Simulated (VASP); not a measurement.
# CrN (Pm-3m) in VASP: notebook, part 2 of 2

VASP 6.6.1. The steps go on from the part before.

## (3) Phonons, PBEsol, collinear spin, ferromagnetic start

Input file POSCAR:

```
CrN
1.0
    2.6064777300      0.0000000000      0.0000000000
    0.0000000000      2.6064777300      0.0000000000
    0.0000000000      0.0000000000      2.6064777300
Cr N
1 1
Direct
    0.0000000000      0.0000000000      0.0000000000
    0.5000000000      0.5000000000      0.5000000000
```

Input file INCAR.step1:

```
ALGO = Normal
EDIFF = 1E-8
EDIFFG = -0.002
ENCUT = 600
GGA = PS
IBRION = 2
ISIF = 3
ISMEAR = 0
ISPIN = 2
LASPH = True
LCHARG = False
LMAXMIX = 4
LORBIT = 11
LREAL = False
LWAVE = False
MAGMOM = 3 0
NELM = 150
NSW = 40
PREC = Accurate
SIGMA = 0.02
```

Input file INCAR.step2:

```
ALGO = Normal
EDIFF = 1E-8
ENCUT = 600
GGA = PS
IBRION = 6
ISIF = 2
ISMEAR = 0
ISPIN = 2
LASPH = True
LCHARG = False
LMAXMIX = 4
LORBIT = 11
LREAL = False
LWAVE = False
MAGMOM = 3 0
NELM = 150
NFREE = 2
NSW = 1
POTIM = 0.015
PREC = Accurate
SIGMA = 0.02
```

Input file KPOINTS:

```
k-points
0
Gamma
  7 7 7
```

Potentials or basis: VASP PAW PBE potentials, release 64 (Cr_pv, N).

On the command line:

```bash
cat potpaw_PBE.64/Cr_pv/POTCAR potpaw_PBE.64/N/POTCAR > POTCAR
cp INCAR.step1 INCAR
mpirun -np 1 vasp_std > vasp.out
cp CONTCAR POSCAR
cp INCAR.step2 INCAR
mpirun -np 1 vasp_std > vasp.out
```

OUTCAR:

```text
EDIFF = 1E-8
   ENCUT = 600
   GGA = PS
   IBRION = 6
   ISIF = 2
   ISMEAR = 0
   ISPIN = 2
   LASPH = True
   LORBIT = 11
   LREAL = False
   NELM = 150
   NFREE = 2
   NSW = 1
   POTIM = 0.015
   PREC = Accurate

 ion  position               nearest neighbor table
   1  0.000  0.000  0.000-   2 2.14   2 2.14   2 2.14   2 2.14   2 2.14   2 2.14   2 2.14   2 2.14

   2  0.500  0.500  0.500-   1 2.14   1 2.14   1 2.14   1 2.14   1 2.14   1 2.14   1 2.14   1 2.14

  LATTYP: Found a simple cubic cell.
 ALAT       =     2.4717052556

  Lattice vectors:

 A1 = (   2.4717052556,   0.0000000000,   0.0000000000)
 A2 = (   0.0000000000,   2.4717052556,   0.0000000000)
 A3 = (   0.0000000000,   0.0000000000,   2.4717052556)

Analysis of symmetry for initial positions (statically):
=====================================================================
 Subroutine PRICEL returns:
[... 1203 lines left out ...]

 INTERNAL STRAIN TENSOR FOR ION    1 for displacements in x,y,z  (eV/Angst):
          X           Y           Z          XY          YZ          ZX
  --------------------------------------------------------------------------------
  x     0.00000     0.00000     0.00000     0.00000     0.00000     0.00000
  y     0.00000     0.00000     0.00000     0.00000     0.00000     0.00000
  z     0.00000     0.00000     0.00000     0.00000     0.00000     0.00000

 INTERNAL STRAIN TENSOR FOR ION    2 for displacements in x,y,z  (eV/Angst):
          X           Y           Z          XY          YZ          ZX
  --------------------------------------------------------------------------------
  x     0.00000     0.00000     0.00000     0.00000     0.00000     0.00000
  y     0.00000     0.00000     0.00000     0.00000     0.00000     0.00000
  z     0.00000     0.00000     0.00000     0.00000     0.00000     0.00000

 Eigenvectors and eigenvalues of the dynamical matrix
 ----------------------------------------------------

   1 f  =    0.018231 THz     0.114550 2PiTHz    0.608125 cm-1     0.075398 meV
             X         Y         Z           dx          dy          dz
      0.000000  0.000000  0.000000     0.890397   -0.025573   -0.002137
      1.235853  1.235853  1.235853     0.454272   -0.013047   -0.001091
[... 21 lines left out ...]
   6 f/i=    2.643584 THz    16.610126 2PiTHz   88.180458 cm-1    10.932978 meV
             X         Y         Z           dx          dy          dz
      0.000000  0.000000  0.000000    -0.000000    0.000000   -0.454461
      1.235853  1.235853  1.235853     0.000000    0.000000    0.890767

 ELASTIC MODULI CONTR FROM IONIC RELAXATION (kBar)
 Direction    XX          YY          ZZ          XY          YZ          ZX
 --------------------------------------------------------------------------------
 XX           0.0000      0.0000      0.0000      0.0000      0.0000      0.0000
 YY           0.0000      0.0000      0.0000      0.0000      0.0000      0.0000
 ZZ           0.0000      0.0000      0.0000      0.0000      0.0000      0.0000
 XY           0.0000      0.0000      0.0000      0.0000      0.0000      0.0000
 YZ           0.0000      0.0000      0.0000      0.0000      0.0000      0.0000
 ZX           0.0000      0.0000      0.0000      0.0000      0.0000      0.0000
 --------------------------------------------------------------------------------

 total charge

# of ion       s       p       d       tot
------------------------------------------
    1        0.321   6.403   4.404  11.128
    2        1.250   2.412   0.000   3.662
--------------------------------------------------
tot          1.571   8.815   4.404  14.790

 magnetization (x)

# of ion       s       p       d       tot
------------------------------------------
    1        0.011   0.018   0.672   0.701
    2       -0.003  -0.086   0.000  -0.089
--------------------------------------------------
tot          0.008  -0.068   0.672   0.612
```

OSZICAR.step1:

```text
N       E                     dE             d eps       ncg     rms          rms(c)
DAV:   1     0.141125727597E+03    0.14113E+03   -0.10532E+04  1120   0.156E+03
DAV:   2    -0.160309357371E+02   -0.15716E+03   -0.14866E+03  1168   0.381E+02
[... 91 lines left out ...]
DAV:   4    -0.188753896451E+02    0.15787E-04   -0.91555E-05  1180   0.111E-01    0.113E-02
DAV:   5    -0.188753888615E+02    0.78361E-06   -0.32004E-06  1162   0.215E-02    0.598E-03
DAV:   6    -0.188753887432E+02    0.11826E-06   -0.37930E-07  1258   0.833E-03    0.319E-03
DAV:   7    -0.188753886792E+02    0.64047E-07   -0.13072E-07  1246   0.367E-03    0.750E-04
DAV:   8    -0.188753886288E+02    0.50343E-07   -0.12264E-08   710   0.124E-03    0.352E-04
DAV:   9    -0.188753886190E+02    0.97971E-08   -0.23423E-09   560   0.646E-04
   7 F= -.18875389E+02 E0= -.18875264E+02  d E =-.235334E-04  mag=     0.6260
```

What came out:

| Property | Result |
| --- | --- |
| Relaxed volume | 7.55 Å³/atom |
| Relaxed cell | a = 2.472 Å, b = 2.472 Å, c = 2.472 Å, α = 90.00°, β = 90.00°, γ = 90.00° |
| Space group after relaxing (to 0.05 Å) | Pm-3m (No. 221) |
| Net moment | 0.63 μB per cell |
| Site moments | Cr +0.70; N -0.09 μB |
| Valence electrons inside the program's atomic spheres | Cr 11.13; N 3.66 |
| Highest phonon frequency at Γ, LO-TO splitting left out | 1 cm⁻¹ |
| Most unstable mode | 88i cm⁻¹ |

The path:
| step | energy change (eV) | largest force (eV/Å) | pressure (GPa) | volume (Å³) |
| --- | --- | --- | --- | --- |
| 1 | 0.0000 | 0.0000 | -36.32 | 17.71 |
| 2 | 0.1041 | 0.0000 | 73.30 | 13.05 |
| 3 | -0.3120 | 0.0000 | -4.26 | 15.28 |
| 4 | -0.3144 | 0.0000 | -0.75 | 15.13 |
| 5 | -0.3144 | 0.0000 | 0.43 | 15.08 |
| 6 | -0.3144 | 0.0000 | -0.54 | 15.12 |
| 7 | -0.3144 | 0.0000 | 0.01 | 15.10 |

Final structure:
```
Cr N
1.0
     2.47171    0.00000    0.00000
     0.00000    2.47171    0.00000
     0.00000    0.00000    2.47171
Cr N
1 1
Direct
  0.00000 0.00000 0.00000
  0.50000 0.50000 0.50000
```

Phonon frequencies in cm⁻¹ (negative: imaginary):
```tsv
q point	frequencies
(0.000, 0.000, 0.000)	-88 -88 -88 1 1 1
```

Caveat: some modes are imaginary; the PAW data sets were made with another functional, which shifts forces and pressure a little; a cell with one magnetic atom can't hold antiferromagnetic order, which such compounds often take.

## (4) Elastic constants, PBEsol, collinear spin, ferromagnetic start

POSCAR is that of step 3.

Input file INCAR.step1:

```
PREC = Accurate
ENCUT = 600
EDIFF = 1E-8
ISMEAR = 0
SIGMA = 0.02
LREAL = F
LASPH = T
NELM = 100
ALGO = Fast
ISIF = 3
LWAVE = F
LCHARG = F
ISPIN = 2
MAGMOM = 3 0
LORBIT = 11
LMAXMIX = 4
GGA = PS
IBRION = 2
NSW = 40
EDIFFG = -0.002
```

Input file INCAR.step2:

```
PREC = Accurate
ENCUT = 600
EDIFF = 1E-8
ISMEAR = 0
SIGMA = 0.02
LREAL = F
LASPH = T
NELM = 100
ALGO = Fast
ISIF = 3
LWAVE = F
LCHARG = F
ISPIN = 2
MAGMOM = 3 0
LORBIT = 11
LMAXMIX = 4
GGA = PS
IBRION = 6
NFREE = 2
POTIM = 0.015
NSW = 1
```

Input file KPOINTS:

```
regular mesh
0
Gamma
  7 7 7
```

Potentials or basis: VASP PAW PBE potentials, release 64 (Cr_pv, N).

On the command line:

```bash
cat potpaw_PBE.64/Cr_pv/POTCAR potpaw_PBE.64/N/POTCAR > POTCAR
cp INCAR.step1 INCAR
mpirun -np 1 vasp_std > vasp.out
cp CONTCAR POSCAR
cp INCAR.step2 INCAR
mpirun -np 1 vasp_std > vasp.out
```

OUTCAR:

```text
PREC = Accurate
   ENCUT = 600
   EDIFF = 1E-8
   ISMEAR = 0
   LREAL = F
   LASPH = T
   NELM = 100
   ISIF = 3
   ISPIN = 2
   LORBIT = 11
   GGA = PS
   IBRION = 6
   NFREE = 2
   POTIM = 0.015
   NSW = 1
[... 1319 lines left out ...]

 ELASTIC MODULI CONTR FROM IONIC RELAXATION (kBar)
 Direction    XX          YY          ZZ          XY          YZ          ZX
 --------------------------------------------------------------------------------
 XX           0.0000      0.0000      0.0000      0.0000      0.0000      0.0000
 YY           0.0000      0.0000      0.0000      0.0000      0.0000      0.0000
 ZZ           0.0000      0.0000      0.0000      0.0000      0.0000      0.0000
 XY           0.0000      0.0000      0.0000      0.0000      0.0000      0.0000
 YZ           0.0000      0.0000      0.0000      0.0000      0.0000      0.0000
 ZX           0.0000      0.0000      0.0000      0.0000      0.0000      0.0000
 --------------------------------------------------------------------------------

 TOTAL ELASTIC MODULI (kBar)
 Direction    XX          YY          ZZ          XY          YZ          ZX
 --------------------------------------------------------------------------------
 XX       10086.9792    227.9294    227.9294     -0.0000      0.0000     -0.0000
 YY         227.9294  10086.9792    227.9294      0.0000     -0.0000      0.0000
 ZZ         227.9294    227.9294  10086.9792      0.0000     -0.0000      0.0000
 XY          -0.0000      0.0000      0.0000   -511.6327      0.0000      0.0000
 YZ           0.0000     -0.0000     -0.0000      0.0000   -511.6327      0.0000
 ZX          -0.0000      0.0000      0.0000      0.0000      0.0000   -511.6327
 --------------------------------------------------------------------------------

 total charge

# of ion       s       p       d       tot
------------------------------------------
    1        0.321   6.403   4.404  11.128
    2        1.250   2.412   0.000   3.662
--------------------------------------------------
tot          1.571   8.815   4.404  14.790

 magnetization (x)

# of ion       s       p       d       tot
------------------------------------------
    1        0.011   0.018   0.672   0.701
    2       -0.003  -0.086   0.000  -0.089
--------------------------------------------------
tot          0.008  -0.068   0.672   0.612
```

OSZICAR.step1:

```text
N       E                     dE             d eps       ncg     rms          rms(c)
DAV:   1     0.141125727597E+03    0.14113E+03   -0.10532E+04  1120   0.156E+03
DAV:   2    -0.160309357371E+02   -0.15716E+03   -0.14866E+03  1168   0.381E+02
[... 102 lines left out ...]
RMM:   5    -0.188753889804E+02    0.16918E-06   -0.88772E-06  1122   0.412E-02    0.893E-03
RMM:   6    -0.188753887073E+02    0.27307E-06   -0.12314E-06  1127   0.141E-02    0.323E-03
RMM:   7    -0.188753886697E+02    0.37567E-07   -0.23924E-07  1168   0.607E-03    0.101E-03
RMM:   8    -0.188753886449E+02    0.24822E-07   -0.48945E-08   915   0.316E-03    0.323E-04
RMM:   9    -0.188753886281E+02    0.16836E-07   -0.87478E-09   679   0.126E-03    0.189E-04
RMM:  10    -0.188753886183E+02    0.97398E-08   -0.23432E-09   640   0.656E-04
   7 F= -.18875389E+02 E0= -.18875264E+02  d E =-.242916E-04  mag=     0.6260
```

What came out:

* Relaxed volume: 7.55 Å³/atom
* Relaxed cell: a = 2.472 Å, b = 2.472 Å, c = 2.472 Å, α = 90.00°, β = 90.00°, γ = 90.00°
* Space group after relaxing (to 0.05 Å): Pm-3m (No. 221)
* Net moment: 0.63 μB per cell
* Site moments: Cr +0.70; N -0.09 μB
* Valence electrons inside the program's atomic spheres: Cr 11.13; N 3.66
* Elastic constants C11, C12, C44: 1009, 23, -51 GPa
* Voigt bulk modulus: 351 GPa
* Highest phonon frequency at Γ, LO-TO splitting left out: 1 cm⁻¹
* Most unstable mode: 88i cm⁻¹

The path:
```tsv
step	energy change (eV)	largest force (eV/Å)	pressure (GPa)	volume (Å³)
1	0.0000	0.0000	-36.33	17.71
2	0.1044	0.0000	73.33	13.04
3	-0.3120	0.0000	-4.27	15.28
4	-0.3144	0.0000	-0.74	15.13
5	-0.3144	0.0000	0.44	15.08
6	-0.3144	0.0000	-0.55	15.12
7	-0.3144	0.0000	0.00	15.10
```

Final structure:
```
CELL_PARAMETERS angstrom
2.47171 0.00000 0.00000
0.00000 2.47171 0.00000
0.00000 0.00000 2.47171
ATOMIC_POSITIONS crystal
Cr 0.00000 0.00000 0.00000
N 0.50000 0.50000 0.50000
```

Phonon frequencies in cm⁻¹ (negative: imaginary):
| q point | frequencies |
| --- | --- |
| (0.000, 0.000, 0.000) | -88 -88 -88 1 1 1 |

Elastic tensor in Voigt notation (GPa, in the Cartesian axes of the cell as first typed):
```
1009   23   23    0    0    0
  23 1009   23    0    0    0
  23   23 1009    0    0    0
   0    0    0  -51    0    0
   0    0    0    0  -51    0
   0    0    0    0    0  -51
```

Clamped-ion elastic tensor (GPa):
```
1009   23   23    0    0    0
  23 1009   23    0    0    0
  23   23 1009    0    0    0
   0    0    0  -51    0    0
   0    0    0    0  -51    0
   0    0    0    0    0  -51
```

Caveat: some modes are imaginary; the elastic tensor has a negative eigenvalue, so either the cell is unstable as it stands or the mesh is too thin; the PAW data sets were made with another functional, which shifts forces and pressure a little; a cell with one magnetic atom can't hold antiferromagnetic order, which such compounds often take.

## (5) The runs side by side

| task | cell | k mesh | cutoff (eV) | ions in elastic constants | moment (μB) |
| --- | --- | --- | --- | --- | --- |
| core levels | as given | 10 × 10 × 10 | 520 | - | 1.07 |
| phonons | relaxed | 7 × 7 × 7 | 600 | - | 0.63 |
| elastic constants | relaxed | 7 × 7 × 7 | 600 | relaxed | 0.63 |

Alike in all rows: level PBEsol; potentials or basis VASP PAW PBE potentials, release 64 (Cr_pv, N); spin collinear, ferromagnetic start; smearing gaussian 0.02 eV.

Caveats: the PAW data sets were made with another functional, which shifts forces and pressure a little; a cell with one magnetic atom can't hold antiferromagnetic order, which such compounds often take; some modes are imaginary (some runs); the pressure on the cell as given is tens of GPa (some runs); the elastic tensor has a negative eigenvalue, so either the cell is unstable as it stands or the mesh is too thin (some runs).

Absolute energies hang on the potentials; compare differences alone.
